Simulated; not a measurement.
ThSb (antiNiAs structure)

Computed with an electronic-structure code (plane waves, PAW, 420 eV cutoff): PBE, scalar-relativistic, no spin polarisation, Γ-centred 10×10×6 mesh, 0.05 eV Gaussian smearing; PAW files: the program's generated set soft_2.

```
Th Sb
1.0
     4.36460    0.00000    0.00000
    -2.18230    3.77985    0.00000
     0.00000    0.00000    7.79954
Th Sb
2 2
Direct
  0.33333 0.66667 0.25000
  0.66667 0.33333 0.75000
  0.00000 0.00000 0.00000
  0.00000 0.00000 0.50000
```

This is a trial structure; measured cells of the compound in the Crystallography Open Database are in space group Fm-3m (rock salt).

Path: Γ–M–K–Γ–A–L–H–A | L–M | H–K, with Γ = (0.000, 0.000, 0.000), M = (0.500, 0.000, 0.000), K = (0.333, 0.333, 0.000), A = (0.000, 0.000, 0.500), L = (0.500, 0.000, 0.500), H = (0.333, 0.333, 0.500) in reciprocal vectors of the calculation's cell.

Problem. Is it a metal or an insulator, and if it has a gap, where are the band edges on this path?

Solution. A metal: bands cross the Fermi level.

Levels between -6 and 2 eV from the Fermi level at the path's named points:
| point | below E_F (eV) | above E_F (eV) |
| --- | --- | --- |
| Γ | -5.11 -2.08 -2.08 -1.61 -1.61 -0.60 -0.58 | 0.34 0.34 0.45 0.57 0.89 0.89 1.47 1.47 1.52 1.52 1.63 1.80 1.80 1.97 1.99 |
| M | -4.71 -3.09 -3.00 -2.67 -1.25 -1.22 -0.90 | 0.52 1.03 1.04 1.25 1.34 1.56 1.61 1.65 1.67 1.76 1.78 1.85 |
| K | -3.33 -3.33 -3.19 -2.98 -2.98 -1.57 | 0.18 0.18 0.76 1.14 1.14 1.31 1.31 1.57 1.72 1.72 1.73 1.76 1.76 |
| A | -3.28 -3.28 -1.94 -1.94 -1.94 -1.94 | 0.57 0.57 0.99 0.99 0.99 0.99 1.09 1.09 1.38 1.38 1.38 1.38 1.98 1.98 |
| L | -3.58 -3.58 -2.90 -2.90 -2.06 -2.06 -0.06 -0.06 | 1.26 1.26 1.27 1.27 1.62 1.62 1.68 1.68 1.74 1.74 1.98 1.98 |
| H | -4.01 -4.01 -2.60 -2.60 -1.95 -1.95 | 0.47 0.47 0.73 0.73 1.36 1.36 1.46 1.46 1.64 1.64 1.76 1.76 1.91 1.91 |

A formal count (Th⁴⁺, Sb³⁻) leaves 1 electron a formula unit beyond the anions' closed shells. It goes into the bands above the anion p states, which fits the metal found.

Scalar-relativistic only: spin–orbit splittings of the heavy atoms' levels are missing.

The PBE single point behind this (4 atoms in its input) needed 62 s on 2 threads (processor not recorded). The program was a development build.
